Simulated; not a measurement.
Relaxing an invented AlAs5 structure

Level of theory: DFT PBE, scalar-relativistic, plane waves, PAW. Cutoff 420 eV, Gaussian smearing, Γ-centred meshes. Cell and atoms relax first on a coarse mesh, the cell is then made exact in the group found at 0.06 to 0.08 Å, and last on a converged mesh; the steps can't lower the symmetry of their start. No spin polarisation.

Recipe of this trial structure of AlAs5: random cell by space group and Wyckoff sites (P-3m1, No. 164). Its size is a rough estimate.

```cif
data_structure
_symmetry_space_group_name_H-M 'P-3m1'
_symmetry_Int_Tables_number 164
_cell_length_a 4.6737
_cell_length_b 4.6737
_cell_length_c 7.6240
_cell_angle_alpha 90.000
_cell_angle_beta 90.000
_cell_angle_gamma 120.000
_cell_volume 144.22
loop_
_atom_site_label
_atom_site_type_symbol
_atom_site_symmetry_multiplicity
_atom_site_Wyckoff_symbol
_atom_site_fract_x
_atom_site_fract_y
_atom_site_fract_z
_atom_site_occupancy
Al1 Al 1 b 0.00000 0.00000 0.50000 1
As1 As 2 d 0.33333 0.66667 0.64680 1
As2 As 2 d 0.33333 0.66667 0.93671 1
As3 As 1 a 0.00000 0.00000 0.00000 1
```

The zero of energy is the elements' standard structures at the same level; no fitted shifts are applied.

Task: What does it relax into?

Result: The symmetry stays P-3m1 (No. 164). The volume per atom shrinks by 3.4 %, from 24.0 to 23.2 Å³. The shortest distance goes from 2.21 Å (As–As) to 2.39 Å (As–As). The ratio c/a of the conventional cell changes by a factor of 1.55. Conventional cell: a = 3.990 Å, c = 10.107 Å. Al has 6 As at 2.63 Å; As on a site of symmetry 3m has 1 As at 2.39 Å and 3 Al at 2.63 Å; around As on a second site of symmetry 3m lie 1 As at 2.39 Å and 3 As at 2.70 Å; As on a site of symmetry -3m has 6 As at 2.70 Å.

```cif
data_structure
_symmetry_space_group_name_H-M 'P-3m1'
_symmetry_Int_Tables_number 164
_cell_length_a 3.9904
_cell_length_b 3.9904
_cell_length_c 10.1073
_cell_angle_alpha 90.000
_cell_angle_beta 90.000
_cell_angle_gamma 120.000
_cell_volume 139.38
loop_
_atom_site_label
_atom_site_type_symbol
_atom_site_symmetry_multiplicity
_atom_site_Wyckoff_symbol
_atom_site_fract_x
_atom_site_fract_y
_atom_site_fract_z
_atom_site_occupancy
Al1 Al 1 b 0.00000 0.00000 0.50000 1
As1 As 2 d 0.33333 0.66667 0.62451 1
As2 As 2 d 0.33333 0.66667 0.86056 1
As3 As 1 a 0.00000 0.00000 0.00000 1
```

Task: Give its energy and gap.

Result: The energy over the elements is +0.11 eV/atom and the gap on the 12×12×4 mesh of the 6-atom cell is 0 eV (a metal).

It can't be a ground state, since the elements alone are lower.

The last run used Gaussian smearing of 0.10 eV. The reference form of As is held partly by dispersion forces, which this level lacks. Symmetry constrained the relaxation, so the result can be a saddle point. Another cell of the same search, in P-3m1, lies 188 meV/atom lower, so this cell isn't the stable form at this level.

Timing: 3 of the runs behind this (PBE cell relaxation; inputs of 6 to 12 atoms) took 65 s to 2.4 min of wall time each, on 1 to 4 threads of AMD EPYC 7R43 (Zen 3). Launch command of the longest: `dft run input.yaml --threads 1 --pin off --max-ram 2560MiB --backend cpu --events-out ev --progress --plain --runs-dir out`. The hosts were shared, so the times are rough. The program was a development build.
